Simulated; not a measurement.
A free-standing chair-type functionalised monolayer of CSiHF, relaxed with r2SCAN. In-plane lattice: a = 3.104 Å, b = 3.104 Å, γ = 120.0°; thickness between the outer nuclei 3.24 Å. Around C lie 1 H at 1.10 Å and 3 Si at 1.88 Å; around Si lie 1 F at 1.58 Å and 3 C at 1.88 Å; around H lie 1 C at 1.10 Å; around F lie 1 Si at 1.58 Å.

```xyz
4
Lattice="3.1038 0.0000 0.0000 -1.5519 2.6880 0.0000 0.0000 0.0000 30.0703" Properties=species:S:1:pos:R:3 pbc="T T F"
C     0.0000    1.7920   10.2845
Si    1.5519    0.8960    9.7287
H     0.0000    1.7920   11.3855
F     1.5519    0.8960    8.1471
```
Two periodic directions, a and b.

5 runs of the program on this cell differ in the functional (and in the settings that go with it). Levels are in eV from each run's valence top; v1 is the last filled band, c1 the first empty one.

Run A, mean stress -0.3 N/m (compression positive):
```
point     v5     v3     v1    c1    c2     c3
    Γ  -4.50  -3.81   0.00  4.67  5.37   6.39
    M  -6.01  -4.23  -1.49  5.59  7.70   9.11
    K  -5.78  -4.71  -3.06  8.21  8.46  10.03
```

Run B, mean stress +0.9 N/m (compression positive):
```
point     v5     v3     v1     c1     c2     c3
    Γ  -6.84  -6.08   0.00   8.08   8.82  10.02
    M  -8.67  -7.07  -1.96  12.54  13.25  13.29
    K  -8.33  -6.45  -4.41  14.67  14.81  14.98
```

Run C, mean stress 0.0 N/m (compression positive):
```
point     v5     v3     v1    c1    c2    c3
    Γ  -4.29  -3.47   0.00  4.17  4.96  5.89
    M  -5.72  -3.91  -1.43  4.91  7.03  8.45
    K  -5.52  -4.49  -2.87  7.50  7.74  9.30
```

Run D, mean stress +0.1 N/m (compression positive):
```
point     v5     v3     v1    c1    c2     c3
    Γ  -4.63  -4.07   0.00  5.01  5.80   6.87
    M  -6.24  -4.49  -1.54  6.34  8.32   9.56
    K  -6.01  -4.89  -3.19  8.89  9.18  10.60
```

Run E, mean stress +0.2 N/m (compression positive):
```
point     v5     v3     v1    c1    c2    c3
    Γ  -4.61  -4.04   0.00  4.38  5.36  6.39
    M  -6.21  -4.47  -1.53  5.59  7.58  8.85
    K  -5.97  -4.86  -3.17  8.13  8.42  9.86
```

Question: Match the runs to r2SCAN, r2SCANh, HSE06, PBE0, Hartree-Fock.

Answer: A is r2SCANh, B is Hartree-Fock, C is r2SCAN, D is PBE0, E is HSE06. In order of the gap: r2SCAN 4.17, HSE06 4.38, r2SCANh 4.67, PBE0 5.01, Hartree-Fock 8.08 eV.

No spin polarisation. The prototype was imposed, so other structures may be more stable.

The program warns that its thresholds are loose for a hybrid's stress.

The meshes of the hybrids are coarse, so their gaps aren't converged to the digits shown.

Cost: 8 timed runs behind this (inputs of 4 atoms) took 4.4 to 90 s of wall time each (median 37 s), on 4 threads of Arm Neoverse V2. Among them: PBE band structure, 4.4 s; r2SCAN single point, 7.3 s; PBE relaxation, 17 s; HSE06 single point, 54 s; PBE0 single point, 54 s; r2SCANh single point, 66 s. Launch command: `dft run input.yaml --threads 4 --pin off --max-ram 5529MiB --backend cpu --events-out ev --progress --plain --runs-dir out`. This isn't a like-for-like benchmark. The hosts were shared, and the program was a development build.
